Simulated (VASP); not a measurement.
# CuF2: single point with PBEsol+U

The system is CuF2.

```
Cu F
1.0
     2.59395   -1.59014    0.00000
     2.59395    1.59014    0.00000
    -0.00255    0.00000    3.65801
Cu F
1 2
Direct
  0.00000 0.00000 0.00000
  0.68790 0.68790 0.28890
  0.31210 0.31210 0.71110
```

The cell comes from a database or a generator and needn't be the stable form of this composition.

```
Program             : VASP 6.6.1
Task                : single point
Functional          : PBEsol
Potentials or basis : VASP PAW PBE potentials, release 64 (Cu, F)
Cutoff              : 520 eV
k mesh              : 7 × 7 × 5
Occupations         : gaussian, width 0.05 eV
Spin                : collinear spin, ferromagnetic start
Starting moments    : [0.6, 0.0, 0.0] μB
Fixed moment        : 0 μB
Hubbard terms       : Cu d U = 2 eV
```

```yaml
Pressure: 1.5 GPa
Largest_force: 1.681 eV/Å
Net_moment: 0.00 μB per cell
Valence_electrons_inside_the_program's_atomic_spheres: Cu 9.73; F 6.03
```

Forces on the atoms (eV/Å):
```
Cu   0.000  0.000  0.000
F   -0.057  0.000 -1.680
F    0.057  0.000  1.680
```

Stress tensor (GPa, compression positive):
```
-2.62  0.00  3.78
 0.00  5.53  0.00
 3.78  0.00  1.48
```

Eigenvalues of the final occupation matrices:
| site | spin | trace | eigenvalues |
| --- | --- | --- | --- |
| site 1 d | 1 | 4.59 | 0.73 0.96 0.96 0.97 0.97 |
| site 1 d | 2 | 4.59 | 0.73 0.96 0.96 0.97 0.97 |

Run time: 53 s on 1 thread of Intel(R) Xeon(R) 6975P-C (Granite Rapids) (shared host), peak memory 0.19 GiB.

Caveat: the PAW data sets were made with another functional, which shifts forces and pressure a little; the total moment is fixed, so each spin has its own Fermi level. The state reached can hang on the start; a lower one may exist.
